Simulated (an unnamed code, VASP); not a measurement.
## Ni: VASP beside the unnamed code

Contents of INCAR:

```
PREC = Accurate
ENCUT = 520
EDIFF = 1E-6
ISMEAR = -1
SIGMA = 0.1
LREAL = F
LASPH = T
NELM = 60
ALGO = Fast
ISIF = 2
LWAVE = F
LCHARG = F
GGA = CA
NBANDS = 11
```

KPOINTS

```
Automatic mesh
0
Gamma
  16 16 16
```

File POSCAR:

```
Ni
1.0
    2.3175358262      0.0000000000      0.0000000000
    0.0000000000      2.3175358262      0.0000000000
    0.0000000000      0.0000000000      2.3175358262
Ni
1
Direct
    0.0000000000      0.0000000000      0.0000000000
```

Input for the unnamed code:

```yaml
crystal:
  lattice:
    - [2.3175358262, 0.0, 0.0]
    - [0.0, 2.3175358262, 0.0]
    - [0.0, 0.0, 2.3175358262]
  atoms:
    - { symbol: Ni, position: [0.0, 0.0, 0.0] }
hamiltonian:
  xc: lda
  pseudopotentials:
    kind: paw
    paw:
      Ni: "pseudopotentials/Ni.paw"
basis:
  ecutwfc: 420
  fft_grid_basis: typed
kpoints:
  mp_grid: { grid: [16, 16, 16], shift: [0, 0, 0] }
magnetization:
  spin_polarized: false
scf:
  occupations: { method: fermi_dirac, width: 0.1 }
  lower_state_search: "off"
output:
  stress: true
```

Alike in both runs: task single point; functional LDA; k mesh 16 × 16 × 16; occupations fermi-dirac, width 0.1 eV; no spin polarisation.

```csv
,VASP,unnamed code
version,VASP 6.6.1,unnamed code
potentials or method,"VASP PAW LDA potentials, release 64 (Ni)","plane waves (420 eV) with PAW, scalar-relativistic"
plane-wave cutoff (eV),520,420
valence electrons in the cell,10,18
```

```csv
,VASP,unnamed code,unnamed code less VASP
pressure (GPa),-11.6,-12.1,-0.56
```

The two sets of potentials don't hold the same shells in valence. The unnamed code warned: «pseudo_functional_mismatch».

Caveats: the run has no spin polarisation. Spin polarisation is off, so any magnetic state and its effect on volume and gap are missing.

Cost of the runs:

|  | VASP | unnamed code |
| --- | --- | --- |
| wall time | not given | 1.1 s |
| run on | 1 core | 2 threads |
| processor | Intel Xeon Platinum 8175M (Skylake/Cascade Lake) | Arm Neoverse V1 |
| launch command | `mpirun -np 1 vasp_std > vasp.out` | `dft run input.yaml --threads 2 --pin off --max-ram 5120MiB --backend cpu --events-out ev --progress --plain --runs-dir out` |

Each run was timed once on a shared host, so it is rough. A time includes anything else that the run computed. The unnamed code was a development build. These times show the scale of the cost.
